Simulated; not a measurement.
LuP in the zincblende structure, relaxed with r2SCAN in a PAW code. The symmetry is F-43m (No. 216, cubic); conventional cell a = 6.137 Å, 28.90 Å³ an atom. Around Lu lie 4 P at 2.66 Å; around P lie 4 Lu at 2.66 Å.

The axes x, y and z are those of this cell:
```yaml
crystal:
  lattice:
    - [0.00000, 3.06875, 3.06875]
    - [3.06875, 0.00000, 3.06875]
    - [3.06875, 3.06875, 0.00000]
  atoms:
    - { symbol: Lu, position: [0.00000, 0.00000, 0.00000] }
    - { symbol: P, position: [0.25000, 0.25000, 0.25000] }
```

Unstrained: With PBE the gap is 1.677 eV and direct, at X. With r2SCAN the gap is 1.984 eV and direct, at X. With HSE06 the gap is 2.436 eV and direct, at X. Meshes: PBE 8×8×8, r2SCAN 8×8×8, HSE06 6×6×6. Strains are changes of length per length. After each strain the atoms were relaxed again with r2SCAN within the symmetry that the strain leaves, so tilts or polar shifts that break it weren't tested; points keep the names that they have in the unstrained zone. These are computed values for a spin-unpolarised cell that may be hypothetical; none is a measurement.

Question: Estimate what biaxial -2.72 % in x and y, z held does to the gap.

Answer: PBE: the gap goes from 1.677 to 1.464 eV (-0.213 eV). r2SCAN: the gap goes from 1.984 to 1.770 eV (-0.214 eV). The r2SCAN energy rises by 18.1 meV an atom.

Spin-orbit coupling is left out.

The meshes of the hybrids are coarse, so their gaps aren't converged to the digits shown.

Wall-clock times with 2 atoms in the input: PBE single point (2 runs), 2.5 to 10 s each on 2 to 4 threads; r2SCAN single point (2 runs), 6.5 to 21 s each on 2 to 4 threads; HSE06 single point, 92 s on 2 threads. The processor wasn't recorded. The times give a sense of scale, and aren't a controlled comparison. The program was a development build.
